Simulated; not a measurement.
**A free layer of Nb2CS2**

An exercise on one series of results from a longer session: the logs are not shown, and one member is left open.

Program: an electronic-structure code. Level of theory: DFT PBE+D3(BJ), scalar-relativistic, plane waves, PAW. These are calculated values, not measurements.

### The system as given

Symmetry: P-3m1, No. 164, trigonal system. Conventional cell: a = 3.206 Å, b = 3.206 Å, c = 36.062 Å, α = 90.00°, β = 90.00°, γ = 120.00°. Nb (site symmetry 3m) is surrounded by 3 C at 2.23 Å and 3 S at 2.49 Å. C (site symmetry -3m) is surrounded by 6 Nb at 2.23 Å. S (site symmetry 3m) is surrounded by 3 Nb at 2.49 Å.

As a file:

```cif
data_structure
_symmetry_space_group_name_H-M 'P 1'
_symmetry_Int_Tables_number 1
_cell_length_a 3.2059
_cell_length_b 3.2059
_cell_length_c 36.0622
_cell_angle_alpha 90.000
_cell_angle_beta 90.000
_cell_angle_gamma 120.000
_cell_volume 320.99
loop_
_atom_site_label
_atom_site_type_symbol
_atom_site_fract_x
_atom_site_fract_y
_atom_site_fract_z
_atom_site_occupancy
Nb1 Nb 0.33333 0.66667 0.50568 1
Nb2 Nb 0.66667 0.33333 0.43714 1
C1 C 0.00000 0.00000 0.47141 1
S1 S 0.00000 0.00000 0.55176 1
S2 S 0.00000 0.00000 0.39106 1
```

This is the layer as relaxed in an earlier run (-11165.9203 eV a cell), work function 5.85 eV.

Set-up of the first run:

input.yaml

```yaml
crystal:
  lattice:
    - [3.2700627611, 0.0, 0.0]
    - [-1.6350313806, 2.8319574231, 0.0]
    - [0.0, 0.0, 36.0621652392]
  atoms:
    - { symbol: Nb, position: [0.3333333333, 0.6666666667, 0.5056750636] }
    - { symbol: Nb, position: [0.6666666667, 0.3333333333, 0.437141314] }
    - { symbol: C, position: [0.0, 0.0, 0.4714081888] }
    - { symbol: S, position: [0.0, 0.0, 0.5517563925] }
    - { symbol: S, position: [0.0, 0.0, 0.3910599851] }
  periodic: [true, true, false]
basis:
  ecutwfc: 420
kpoints:
  mp_grid: { grid: [12, 12, 1] }
  band_path:
    path:
      - [0, 0, 0]
      - [0.5, 0, 0]
      - [0.333333333333, 0.333333333333, 0]
      - [0, 0, 0]
    npoints: 8
hamiltonian:
  xc: pbe
  dispersion: d3bj
scf:
  occupations: { method: gaussian, width: 0.1 }
output:
  forces: true
  stress: true
  eigenvalues: true
relax:
  adjacent_minimum: "off"
  f_tol: 0.01
  max_steps: 40
```

Among the steps run: Biaxial strain: +2 %; Biaxial strain: -2 %; Biaxial strain: +4 %; -4 % Biaxial strain; Biaxial strain: +7 %.

One table of the session follows, with a row left open; its other results are not shown here.

It belongs to the step «The sheet under biaxial strain». 

```
strain (%)  energy (meV/cell)  thickness (Å)
        -4              296.0          5.950
        -2               69.9          5.872
         0                0.0          5.795
        +2                  ?              ?
        +4              251.2          5.656
        +7              746.6          5.561
```

**Question.** Estimate the row for strain (%) = +2.

Worked estimate for «energy (meV/cell)». A straight line through the neighbours (0, 0.0) and (4, 251.2) gives 0.0 + (251.2 − 0.0) × (2 − 0) / (4 − 0) = 125.6; a parabola fitted to 4 rows on both sides gives 65.3.

The run gave: energy (meV/cell): 62.1; thickness (Å): 5.716. In «energy (meV/cell)» the line misses by +63.5 and the parabola by +3.2.

Limits of these values: Warnings in the runs' records: stress scf threshold loose.

Cost: 8 of the runs behind this (inputs of 5 atoms) took 41 to 78 s of wall time each (median 50 s), on one thread (processor not recorded). Of these: PBE+D3(BJ) relaxation (5 runs), 46 to 51 s each; PBE+D3(BJ) cell relaxation, 59 s; PBE+D3(BJ) single point, 78 s. The times give a sense of scale, and aren't a controlled comparison. The program was a development build.
